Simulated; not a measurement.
TlF in the wurtzite structure (no longer in that coordination) (r2SCAN geometry), in the program:

```
CELL_PARAMETERS angstrom
4.61617 0.00000 0.00000
-2.30808 3.99772 0.00000
0.00000 0.00000 5.57921
ATOMIC_POSITIONS crystal
Tl 0.33333 0.66667 0.93728
Tl 0.66667 0.33333 0.43728
F 0.33333 0.66667 0.43772
F 0.66667 0.33333 0.93772
```

G0W0@PBE with 387 empty bands, a screening cutoff of 140 eV and a 6×6×2 mesh (PAW, contour deformation) gives 4.479 eV over the mesh points, from a PBE gap of 3.027 eV; it sums over 407 bands with 377 plane waves in the screening and a wave cutoff of 420 eV. The G0W0 figures hold for the stated bands, cutoff and mesh and aren't extrapolated. All values are calculated for a non-magnetic cell, which may be hypothetical.

Problem. Another run gave a Kohn-Sham gap of 3.027 eV and a G0W0 gap of 4.373 eV, summing over 187 bands with 159 plane waves in the screening and a wave cutoff of 420 eV. What was changed?

Solution. Empty bands 167, screening cutoff 80 eV. The counts of bands and plane waves show it.

Problem. Estimate the gap with empty bands 711, screening cutoff 210 eV.

Solution. 4.578 eV (+0.099 eV), from a Kohn-Sham gap of 3.027 eV.

Problem. Estimate the gap with starting point HSE06.

Solution. 5.089 eV (+0.610 eV), from a Kohn-Sham gap of 3.990 eV.

Spin-orbit coupling is left out; in compounds of Pb, Bi, Tl or Hg it can lower a gap by up to about 1 eV, split its edges or invert the bands.

With a shallow d shell on the cation, G0W0 converges slowly in bands and cutoff, so these values are in doubt.

Cost: 4 timed runs behind this (inputs of 4 atoms) needed 58 s to 28 min of wall time each, on 2 threads of Intel Xeon Platinum 8488C (Sapphire Rapids). Launch command: `dft run input.yaml --threads 2 --pin off --max-ram 3686MiB --backend cpu --events-out ev --progress --plain --runs-dir out`. The hosts were shared, and the program was a development build.
